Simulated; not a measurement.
All cells: G0W0@PBE, full frequency by contour deformation, all-electron datasets in plane waves (scalar-relativistic, Gaussian nuclei); response cutoff 200 eV, empty bands to 200 eV, primitive cells on a 4×4×4 mesh, no spin-orbit coupling. Band edges are those of the mesh. The mesh is coarse, the sums aren't at the basis limit and many cells are compressed or hypothetical, so the values aren't those of the ambient crystals.

Question: Order these cells by the G0W0 gap between the Kohn-Sham band edges, smallest first.
A.
```
Rh Li O
1.0
     1.45715    0.84129    4.56767
    -1.45715    0.84129    4.56767
     0.00000   -1.68257    4.56767
Rh Li O
1 1 2
Cartesian
  0.0000 0.0000 0.0000
  0.0000 0.0000 6.8515
  0.0000 0.0000 3.4258
  0.0000 0.0000 10.2773
```
B.
```
Li F
1.0
     0.00000    2.01300    2.01300
     2.01300    0.00000    2.01300
     2.01300    2.01300    0.00000
Li F
1 1
Direct
  0.00000 0.00000 0.00000
  0.50000 0.50000 0.50000
```
C.
```yaml
crystal:
  lattice:
    - [0.00000, 2.91000, 2.91000]
    - [2.91000, 0.00000, 2.91000]
    - [2.91000, 2.91000, 0.00000]
  atoms:
    - { symbol: Cd, position: [0.00000, 0.00000, 0.00000] }
    - { symbol: S, position: [0.25000, 0.25000, 0.25000] }
```
D.
```cif
data_structure
_symmetry_space_group_name_H-M 'P 1'
_symmetry_Int_Tables_number 1
_cell_length_a 3.8467
_cell_length_b 3.8467
_cell_length_c 3.8467
_cell_angle_alpha 60.000
_cell_angle_beta 60.000
_cell_angle_gamma 60.000
_cell_volume 40.25
loop_
_atom_site_label
_atom_site_type_symbol
_atom_site_fract_x
_atom_site_fract_y
_atom_site_fract_z
_atom_site_occupancy
Li1 Li 0.00000 0.00000 0.00000 1
Br1 Br 0.50000 0.50000 0.50000 1
```
E.
```
Sn O
1.0
     0.00000    2.43663    2.43663
     2.43663    0.00000    2.43663
     2.43663    2.43663    0.00000
Sn O
1 2
Direct
  0.00000 0.00000 0.00000
  0.25000 0.25000 0.25000
  0.75000 0.75000 0.75000
```

Answer: C (1.91 eV), A (2.79 eV), E (2.92 eV), D (7.34 eV), B (13.48 eV).

Model cells at fixed atoms, which needn't be the relaxed known crystals. The mesh overscreens CdS strongly, which shrinks the G0W0 correction.
